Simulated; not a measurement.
Here are 2 structures of SnSSe, each relaxed with r2SCAN. No spin polarisation and no zero-point or thermal terms; whether a cell exists isn't addressed.

- Janus 1T monolayer: the sheet's in-plane cell has a = 3.754 Å, b = 3.754 Å (γ = 120.0°), and its outermost atoms lie 3.03 Å apart along the normal. Sn is surrounded by 3 S at 2.60 Å and 3 Se at 2.69 Å; S is surrounded by 3 Sn at 2.60 Å; Se is surrounded by 3 Sn at 2.69 Å.
- Janus 2H monolayer: in-plane lattice: a = 3.673 Å, b = 3.673 Å, γ = 120.0°; thickness between the outer nuclei 3.30 Å. Sn is surrounded by 3 S at 2.64 Å and 3 Se at 2.74 Å; S is surrounded by 3 Sn at 2.64 Å; Se is surrounded by 3 Sn at 2.74 Å.

Q: Which is lowest in energy with r2SCAN, and by how much?

A: Among these cells the lowest with r2SCAN is Janus 1T monolayer, 304 meV an atom below the next, Janus 2H monolayer. Other structures, not computed here, could lie lower.

Q: Does the order change among the functionals that relaxed these cells?

A: Not for the lowest cell. PBEsol, PBE agree on the lowest cell. PBEsol: Janus 1T monolayer 0, Janus 2H monolayer 274 meV an atom. PBE: Janus 1T monolayer 0, Janus 2H monolayer 270 meV an atom.

Q: What gaps does HSE06 give on these cells?

A: Janus 1T monolayer: 1.75 i (Γ–M (0.10) → M); Janus 2H monolayer: 0.84 i (Γ → M) (eV; d direct, i indirect).

Q: What gaps does PBE give on these cells?

A: Janus 1T monolayer: 1.04 i (Γ–M (0.10) → M); Janus 2H monolayer: 0.23 i (Γ → M) (eV; d direct, i indirect).

Spin-orbit coupling is left out, which matters wherever the heavy atoms make up the band edges.

Where an edge lies off the special points, it is a point of the mesh or the k point where a search put PBE's edge or least direct gap, reused for the other functionals, whose own edges may lie a little apart.

The meshes of the hybrids are coarse, so their gaps aren't converged to the digits shown.
